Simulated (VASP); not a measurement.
Write the native input for VASP 6.6.1 that does the following.

- Task: single point
- Functional: PBE
- Potentials or basis: VASP PAW PBE potentials, release 64 (Ta_pv, Ru_pv)
- Cutoff: 520 eV
- k mesh: 13 × 13 × 13
- Occupations: fermi-dirac, width 0.05 eV
- Spin: no spin polarisation
- Dipole correction: no
- Further INCAR settings: ALGO = Fast; EDIFF = 1e-07; NBANDS = 20

The structure of TaRu lies in POSCAR:

```
TaRu
1.0
    3.1734620261      0.0000000000      0.0000000000
    0.0000000000      3.1734620261      0.0000000000
    0.0000000000      0.0000000000      3.1734620261
Ta Ru
1 1
Direct
    0.5000000000      0.5000000000      0.5000000000
    0.0000000000      0.0000000000      0.0000000000
```

The cell comes from a database or a generator and needn't be the stable form of this composition.

One way to write it, as run:

INCAR

```
PREC     = Accurate       # precision mode
ENCUT    = 520            # plane-wave cutoff, eV
EDIFF    = 1E-7           # SCF threshold, eV
ISMEAR   = -1             # smearing method
SIGMA    = 0.05           # smearing width, eV
LREAL    = F              # projectors in reciprocal space
LASPH    = T              # aspherical terms in the spheres
NELM     = 100            # most SCF steps
ALGO     = Fast           # electronic algorithm
ISIF     = 2              # what is computed and relaxed
LWAVE    = F              # write WAVECAR
LCHARG   = F              # write CHGCAR
GGA      = PE             # functional
NBANDS   = 20             # bands
```

KPOINTS

```
Automatic mesh
0
Gamma
  13 13 13
```

Potentials or basis: VASP PAW PBE potentials, release 64 (Ta_pv, Ru_pv).

The run is started by

```sh
$ cat potpaw_PBE.64/Ta_pv/POTCAR potpaw_PBE.64/Ru_pv/POTCAR > POTCAR
$ mpirun -np 1 vasp_std > vasp.out
```

It gave:

The pressure is 0.1 GPa and the band gap on the k mesh is none (metal or under the smearing width).

Run time: 16 s on 1 thread of Intel(R) Xeon(R) 6975P-C (Granite Rapids), with other jobs on the host, peak memory 0.17 GiB.
